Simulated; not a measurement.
**Single run: YbFe2Si2**

The input file (plane waves):

```yaml
crystal:
  lattice:
    - [0.0, 3.95002628, 0.0]
    - [3.95002628, 0.0, 0.0]
    - [1.97501314, 1.97501314, -4.758381]
  atoms:
    - { symbol: Fe, position: [0.75, 0.25, 0.5] }
    - { symbol: Fe, position: [0.25, 0.75, 0.5] }
    - { symbol: Yb, position: [0.0, 0.0, 0.0] }
    - { symbol: Si, position: [0.375, 0.375, 0.25] }
    - { symbol: Si, position: [0.625, 0.625, 0.75] }
  symmetry: { tolerance: 0.0003 }
kpoints:
  mp_grid: { grid: [5, 5, 5], shift: [0, 0, 0] }
magnetization:
  spin_polarized: false
scf:
  occupations: { method: fermi_dirac, width: 0.0467 }
  eigensolver: { kind: davidson }
hamiltonian:
  pseudopotentials: { kind: paw }
  xc: pbe
basis:
  ecutwfc: 500
  precision: f64
output:
  forces: true
  stress: true
  eigenvalues: true
```

The command:

```bash
dft run input.yaml --threads 1 --pin off --max-ram 2560MiB --backend cpu --events-out ev --progress --plain --runs-dir out
```

Origin of the cell: a known structure type with other elements, at an estimated volume, so it need not be a known compound.

Output (shortened):

```
SCF iter   1: F=—  HF=-24030.262667 eV  Δρ=1.17e-2  dr2=1.09e-1
SCF iter   2: F=—  HF=-24030.263864 eV  Δρ=5.52e-3  dr2=2.62e-2  defer=11
SCF iter   3: F=—  HF=-24030.263915 eV  Δρ=1.05e-3  dr2=3.68e-4  defer=2
SCF iter   4: F=—  HF=-24030.263830 eV  Δρ=4.59e-4  dr2=9.71e-5  defer=1
SCF iter   5: F=—  HF=-24030.263856 eV  Δρ=1.37e-4  dr2=1.15e-5  defer=1
SCF iter   6: F=—  HF=-24030.263855 eV  Δρ=1.40e-4  dr2=1.38e-5  defer=1
SCF iter   7: F=—  HF=-24030.263854 eV  Δρ=5.68e-5  dr2=1.10e-6  defer=1
SCF iter   8: F=—  HF=-24030.263854 eV  Δρ=1.96e-5  dr2=3.13e-7  defer=1
SCF iter   9: F=—  HF=-24030.263854 eV  Δρ=1.57e-5  dr2=1.51e-7
SCF iter  10: F=-24030.263854 eV  HF=-24030.263854 eV  Δρ=3.00e-6  dr2=1.04e-8
SCF 1 converged in 10 iterations: F = -24030.263854 eV  dr2 = 1.04e-8
SCF converged after 10 iterations
Free energy (F): -24030.263854 eV
Harris-Foulkes:  -24030.263854 eV  (|F-HF|=2.01e-8)
Internal energy: -24030.200766 eV  (E = F + TS)
E sigma→0 (E₀):  -24030.232310 eV
Entropy (-TS):   -0.063088 eV (-12.618 meV/atom)
Fermi energy:    14.450289 eV
--- Per-component energies (eV) ---
  E_band       = -370.706307
  E_kinetic    = 1159.633817
  E_local      = -11178.969844  (includes V_loc(G=0)·N_el)
  E_nonlocal   = 1014.517682
  E_hartree    = 4857.329422
  E_xc         = -518.744842
  E_vxc        = -612.822697  (∫ρ·V_xc dr)
  E_paw        = -11099.985232  (= ΣΔE_a)
  E_vpaw       = -467.719834  (= ΣTr[D̂ρ^β])
  E_aug_tail   = 0.000561  (compensation charges beyond the density's cutoff)
  E_ewald      = -8263.982331
  E_smearing   = -0.063088  (= −TS)
  Σ components = -24030.263854   (vs F -24030.263854, Δ=0.00e0)
--- Forces (eV/Å), atoms counted from 1 ---
  atom   1  Fe     0.000000     0.000000     0.000000
  atom   2  Fe    -0.000000     0.000000    -0.000000
  atom   3  Yb    -0.000000     0.000000     0.000000
  atom   4  Si     0.000000     0.000000    -1.247954
  atom   5  Si    -0.000000     0.000000     1.247954
  max |Σ_I F_I| component: 0.0 eV/Å
--- Stress (GPa, compression-positive) ---
       -3.392475      -0.000000       0.000000
       -0.000000      -3.392475       0.000000
        0.000000       0.000000       2.531250
  P = ⅓ Tr σ = -1.4179 GPa (-14.179 kbar)
```

Caveats: f shells without a U or exact exchange are poorly placed; no spin polarisation, so a magnetic state may lie lower; no spin-orbit coupling, though heavy elements are present; the k mesh is coarse if the cell is a metal.

It ran for 2.5 s on 1 thread of AMD EPYC 9R45 96-Core Processor (Zen 5) (shared host), peak memory 0.54 GiB, from the program's own first density.
